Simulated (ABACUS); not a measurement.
Runs of ABACUS 3.10.1 on TiAs. The structure is tetragonal, space group P4/mmm (No. 123). The conventional cell has a = 3.586 Å, b = 3.586 Å, c = 2.809 Å, α = 90.00°, β = 90.00°, γ = 90.00°. Around Ti (site symmetry 4/mmm) lie 4 As at 2.54 Å and 2 Ti at 2.81 Å. Around As (site symmetry 4/mmm) lie 4 Ti at 2.54 Å and 2 As at 2.81 Å. The cell was built by a generator and needn't be a form met in nature.

```tsv
task	level	U	k mesh	SCF threshold on the density	max SCF steps	mixing share	symmetry key	threshold to restart the mixing	gap on the mesh (eV)	pressure (GPa)
single point	LDA	-	4 × 4 × 4	1e-07	100	0.7	1	-	none	-0.6
single point	LDA+U	Ti d U = 4 eV	4 × 4 × 4	1e-06	120	0.2	-1	0.0005	none	5.1
single point	LDA+U	Ti d U = 6 eV	4 × 4 × 4	1e-06	120	0.2	-1	0.0005	none	7.2
single point	LDA+U	Ti d U = 2 eV	4 × 4 × 4	1e-06	120	0.2	-1	0.0005	none	(a)
```

Alike in all rows: potentials or basis PseudoDojo NC SR 0.4.1 LDA standard, DZP LCAO (the cutoffs set its grid); no spin polarisation; cell as given; cutoff (eV) 1361; smearing fermi-dirac 0.05 eV; the mesh is coarse, so values aren't converged.

Q: Estimate the missing entries.

A: (a) 1.8.

Caveats: all runs use coarse meshes; the atomic orbitals were generated for these runs and aren't a published set; the basis of atomic orbitals isn't converged, which shifts pressures, moduli and gaps; U without spin polarisation on a metal has little footing (some runs); the U is typed as a test and isn't derived for this compound (some runs).

A k mesh can miss the band edges, and the runs leave out spin-orbit coupling on As.

A gap of «none» marks a metal or a gap under the smearing width.

Timing: 4 timed runs behind this (inputs of 2 atoms) took 3.4 to 8 s of wall time each, on 4 MPI ranks of Intel Xeon 6975P-C (Granite Rapids). Launch command: `OMP_NUM_THREADS=1 mpirun -np 4 abacus > log`. The hosts were shared with other jobs, which can slow a run.
